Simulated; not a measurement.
Energy ranking of MgZn₃O₄ structures

Method: DFT PBE, scalar-relativistic, plane waves, PAW. All cells share a 420 eV cutoff and Γ-centred k meshes spaced at most about 0.3 Å⁻¹ (2π included). No spin polarisation.

Energies over the elements count from the elements' standard structures at the same level (O₂ as a molecule), with no fitted energy shifts.

Temperature and zero-point effects are left out. The comparison covers the computed candidates alone. Kohn–Sham gaps at this level usually fall short of measured ones.

Invented guesses were relaxed alike, and ends that match in structure were merged. ΔE counts from the first row. Coordination counts O atoms around Mg and Zn (those within 1.25 times the shortest such distance or 1.15 times the sum of covalent radii). The ends were matched against large subsets of the Crystallography Open Database and the Materials Project, so a missing match doesn't prove that a structure is unreported.

```csv
#,reached from,type and space group,atoms,Å³/atom,coordination,ΔE (meV/atom),gap on mesh (eV),in databases,checks
1,Mg and Zn ordered on zinc blende sites,P-43m (No. 215),8,12.3,"Mg 4, Zn 4",0,1.29,no match,no imaginary mode on a 2×2×2 q mesh
2,Mg and Zn ordered on zinc blende sites,P-4m2 (No. 115),8,12.3,"Mg 4, Zn 4",3,1.18,no match,no imaginary mode on a 2×2×1 q mesh
3,Mg and Zn ordered on rock salt sites,Pm-3m (No. 221),8,10.0,"Mg 6, Zn 6",88,1.04,no match,no imaginary mode on a 2×2×2 q mesh
4,Mg and Zn ordered on rock salt sites,Cmmm (No. 65),8,10.0,"Mg 6, Zn 6",90,1.19,no match,-
5,Mg and Zn ordered on rock salt sites,P4/mmm (No. 123),8,10.0,"Mg 6, Zn 6",91,1.14,no match,-
```

The first two are tied within the noise. The first: Space group P-43m (No. 215), cubic, a = 4.613 Å. Mg has 4 O at 1.98 Å; Zn is surrounded by 4 O at 2.00 Å; O is surrounded by 1 Mg at 1.98 Å and 3 Zn at 2.00 Å. Its energy over the elements is −1.718 eV/atom. Whether it is stable depends on the other phases of the system, which aren't compared here. An observed structure of this formula, if there is one, may be missing.

```yaml
crystal:
  lattice:
    - [4.61300, 0.00000, 0.00000]
    - [0.00000, 4.61300, 0.00000]
    - [0.00000, 0.00000, 4.61300]
  atoms:
    - { symbol: Mg, position: [0.00000, 0.00000, 0.00000] }
    - { symbol: Zn, position: [0.50000, 0.00000, 0.50000] }
    - { symbol: Zn, position: [0.50000, 0.50000, 0.00000] }
    - { symbol: Zn, position: [0.00000, 0.50000, 0.50000] }
    - { symbol: O, position: [0.24832, 0.75168, 0.75168] }
    - { symbol: O, position: [0.24832, 0.24832, 0.24832] }
    - { symbol: O, position: [0.75168, 0.75168, 0.24832] }
    - { symbol: O, position: [0.75168, 0.24832, 0.75168] }
```

The second: Space group P-4m2 (No. 115), tetragonal, a = 3.274 Å, c = 9.166 Å. Around Mg lie 4 O at 1.99 Å; around Zn on a site of symmetry 2mm lie 4 O at 2.00 Å; Zn on a site of symmetry -4m2 is surrounded by 4 O at 2.00 Å; O on its first site is surrounded by 2 Mg at 1.99 Å and 2 Zn at 2.00 Å; 1 more site not described. Counting O atoms around Mg and Zn, the first and the second both have Mg 4, Zn 4. Shaken at random and relaxed again, row 1 came back. Shaken at random and relaxed again, row 2 came back. Cells without such a test can be saddle points.
